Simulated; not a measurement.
# BaBiClO2: one candidate structure

Where does BaBiClO2 go from the start given, CeInS2O type (P4/nmm, No. 129)?

Program: an electronic-structure code. Level of theory: DFT PBE, scalar-relativistic, plane waves, PAW. These are calculated values, not measurements.

## 1. Starting point

It takes space group P4/nmm (No. 129, tetragonal). The conventional cell has a = 4.156 Å, b = 4.156 Å, c = 13.248 Å, α = 90.00°, β = 90.00°, γ = 90.00°. Ba (site symmetry 4mm) has 4 Cl at 2.45 Å as nearest neighbours. Bi (site symmetry 4mm) has 6 O at 2.49 to 2.95 Å as nearest neighbours. Around Cl (site symmetry -4m2) lie 4 Ba at 2.45 Å. Around O (site symmetry 4mm) lie 5 Bi at 2.65 to 2.95 Å. Around O (site symmetry 4mm) lie 1 Bi at 2.49 Å.

Coordinates:

```xyz
10
Lattice="4.1563 0.0000 0.0000 0.0000 4.1563 0.0000 0.0000 0.0000 13.2479" Properties=species:S:1:pos:R:3 pbc="T T T"
Ba    2.0782    0.0000    1.3058
Ba    0.0000    2.0782   11.9420
Bi    2.0782    0.0000    8.0529
Bi    0.0000    2.0782    5.1950
Cl    0.0000    0.0000    0.0000
Cl    2.0782    2.0782    0.0000
O     2.0782    0.0000    5.4051
O     0.0000    2.0782    7.8427
O     2.0782    0.0000   10.5466
O     0.0000    2.0782    2.7012
```

## 2. Quick check of gap, pressure and forces

The input, input.yaml:

```yaml
crystal:
  lattice:
    - [4.1563200161, 0.0, 0.0]
    - [0.0, 4.1563200161, 0.0]
    - [0.0, 0.0, 13.2478780721]
  atoms:
    - { symbol: Ba, position: [0.5, 0.0, 0.09857] }
    - { symbol: Ba, position: [0.0, 0.5, 0.90143] }
    - { symbol: Bi, position: [0.5, 0.0, 0.60786] }
    - { symbol: Bi, position: [0.0, 0.5, 0.39214] }
    - { symbol: Cl, position: [0.0, 0.0, 0.0] }
    - { symbol: Cl, position: [0.5, 0.5, 0.0] }
    - { symbol: O, position: [0.5, 0.0, 0.408] }
    - { symbol: O, position: [0.0, 0.5, 0.592] }
    - { symbol: O, position: [0.5, 0.0, 0.7961] }
    - { symbol: O, position: [0.0, 0.5, 0.2039] }
basis:
  ecutwfc: 420
kpoints:
  mp_grid: { grid: [4, 4, 2] }
hamiltonian:
  xc: pbe
scf:
  occupations: { method: gaussian, width: 0.1 }
  lower_state_search: "off"
output:
  forces: true
  stress: true
  eigenvalues: true
```

Launch:

```sh
> dft run input.yaml --threads 1 --pin off --max-ram 2560MiB --backend cpu --events-out ev --progress --plain --runs-dir out
```

The log of the run, shortened:

```text
[...]
SCF converged after 9 iterations
Free energy (F): -41114.655388 eV
[...]
E sigma→0 (E₀):  -41114.655203 eV
Entropy (-TS):   -0.000369 eV (-0.037 meV/atom)
Fermi energy:    7.002867 eV
[...]
--- Forces (eV/Å), atoms counted from 1 ---
  atom   1  Ba     0.00000000     0.00000000    12.27145574
  atom   2  Ba     0.00000000     0.00000000   -12.27145574
  atom   3  Bi     0.00000000     0.00000000     2.03686769
  atom   4  Bi     0.00000000     0.00000000    -2.03686769
  atom   5  Cl     0.00000000     0.00000000     0.00000000
  atom   6  Cl     0.00000000     0.00000000     0.00000000
  atom   7  O      0.00000000     0.00000000     0.74643916
  atom   8  O      0.00000000     0.00000000    -0.74643916
[...]
--- Stress (GPa, compression-positive) ---
       15.833439       0.000000       0.000000
        0.000000      15.833439       0.000000
        0.000000       0.000000       4.795800
  P = ⅓ Tr σ = 12.1542 GPa (121.542 kbar)
--- Band table (eV; the first three rows and the last of 12) ---
[...]
```

Run time: 8.3 s. Hardware: 1 thread of Arm Neoverse V2, shared host; peak memory 0.51 GiB.

The probe gives pressure 12.2 GPa, largest force 12.27 eV/Å, gap on this mesh 0.39 eV. With stress or forces this large, a rough relaxation on a coarse mesh goes ahead of the careful one.

[end of part 1 of 3]
